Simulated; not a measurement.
## Equation of state of strontium, bcc

Computed with DFT, PBEsol, plane waves (420 eV) with PAW, scalar-relativistic. The PAW files were generated under PBE, with cores re-solved for the functional.

The cell is scaled uniformly from the relaxed one, with fractional coordinates and shape fixed. Energies are extrapolated to zero smearing, pressures are those at the given smearing. Magnetic state: spin not included.

```json
{"V (Å³/atom)": "45.169", "E − E₀ (meV/atom)": "30.8", "P (GPa)": "1.92"}
{"V (Å³/atom)": "47.222", "E − E₀ (meV/atom)": "12.2", "P (GPa)": "1.16"}
{"V (Å³/atom)": "49.275", "E − E₀ (meV/atom)": "2.4", "P (GPa)": "0.54"}
{"V (Å³/atom)": "51.329", "E − E₀ (meV/atom)": "0.1", "P (GPa)": "0.01"}
{"V (Å³/atom)": "53.382", "E − E₀ (meV/atom)": "3.9", "P (GPa)": "-0.43"}
{"V (Å³/atom)": "55.435", "E − E₀ (meV/atom)": "12.9", "P (GPa)": "-0.81"}
{"V (Å³/atom)": "57.488", "E − E₀ (meV/atom)": "26.1", "P (GPa)": "-1.12"}
```

Task: Fit a third-order Birch-Murnaghan equation.

Result: V₀ = 51.02 Å³/atom, B₀ = 12.3 GPa, B₀′ = 3.6.

Run times: 7 timed runs behind this (PBEsol equation of state) took 0.83 to 1.3 s of wall time each (median 0.93 s), on 2 threads of Arm Neoverse V1. The hosts were shared with other jobs. The program was a development build.
